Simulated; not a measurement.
A 14-atom cell of SiC2N4 built on β-Si3N4 (relaxed group P2_1/m), relaxed with r2SCAN. The symmetry is P2_1/m (No. 11, monoclinic); conventional cell a = 6.779 Å, b = 2.579 Å, c = 6.865 Å, β = 119.1°, 7.49 Å³ an atom. Si has 4 N at 1.66–1.73 Å; C has 4 N at 1.45–1.52 Å; C has 4 N at 1.43–1.53 Å; N has 2 C at 1.45–1.47 Å and 1 Si at 1.73 Å; N has 2 C at 1.53 Å and 1 Si at 1.72 Å; N has 1 C at 1.45 Å and 2 Si at 1.66 Å; N has 3 C at 1.43–1.52 Å.

```cif
data_structure
_symmetry_space_group_name_H-M 'P2_1/m'
_symmetry_Int_Tables_number 11
_cell_length_a 6.7791
_cell_length_b 2.5787
_cell_length_c 6.8654
_cell_angle_alpha 90.000
_cell_angle_beta 119.098
_cell_angle_gamma 90.000
_cell_volume 104.87
loop_
_atom_site_label
_atom_site_type_symbol
_atom_site_symmetry_multiplicity
_atom_site_Wyckoff_symbol
_atom_site_fract_x
_atom_site_fract_y
_atom_site_fract_z
_atom_site_occupancy
Si1 Si 2 e 0.39399 0.25000 0.17012 1
C1 C 2 e 0.16590 0.75000 0.75522 1
C2 C 2 e 0.21123 0.75000 0.41713 1
N1 N 2 e 0.68383 0.25000 0.33906 1
N2 N 2 e 0.28100 0.25000 0.34636 1
N3 N 2 e 0.30291 0.75000 0.99532 1
N4 N 2 e 0.97089 0.75000 0.31199 1
```

The questions ask for values computed with a PAW code on this geometry. Note: simulated data, non-magnetic, for a generated structure that need not be the stable one.

Given (4×10×4 mesh): With r2SCAN the valence top lies at Γ–Z (0.29 of the way from Γ) and the conduction bottom at A–E (0.70 of the way from A), 2.98 eV higher; the smallest vertical gap, at Γ, is 3.23 eV. The lowest empty level at Γ lies only 26 meV higher, so the place of the conduction bottom isn't settled.

Q: How does the gap change from r2SCAN to PBE (4×10×4)?

A: The PBE gap is indirect, 2.51 eV (Γ–Z (0.30 of the way from Γ) to A–E (0.70 of the way from A)), below the direct gap of 2.82 eV at Γ. The gap differs by -0.47 eV from r2SCAN's.

Q: Estimate the gap with HSE06 on 4×6×4.

A: The HSE06 gap is indirect, 3.95 eV (Γ–Z (0.29 of the way from Γ) to A–E (0.70 of the way from A)), below the direct gap of 4.34 eV at Γ. The gap differs by +0.97 eV from r2SCAN's.

Q: What does PBE0 give for the gap (4×6×4 mesh)?

A: With PBE0 the valence top lies at Γ–Z (0.29 of the way from Γ) and the conduction bottom at A–E (0.70 of the way from A), 4.72 eV higher; the smallest vertical gap, at Γ, is 5.12 eV. The gap differs by +1.74 eV from r2SCAN's.

Q: What do these levels agree on?

A: r2SCAN covers 32 % of the step from PBE to HSE06. Among these functionals the gap stays indirect.

Where an edge lies off the special points, it is a point of the mesh or the k point where a search put PBE's edge or least direct gap, reused for the other functionals, whose own edges may lie a little apart; PBE's own value is read along its path and can be a few hundredths of an eV high.

The meshes of the hybrids are coarse, so their gaps aren't converged to the digits shown.

Wall time of the runs with 14 atoms in the input: PBE band structure, 5.5 s; r2SCAN single point, 6 s; r2SCAN relaxation, 13 s; PBE relaxation, 21 s; HSE06 single point, 87 s; PBE0 single point, 1.9 min. They ran on one NVIDIA H100 GPU, with 2 threads of AMD EPYC 7R13 (Zen 3). This isn't a like-for-like benchmark. The hosts were shared with other jobs. The program was a development build.
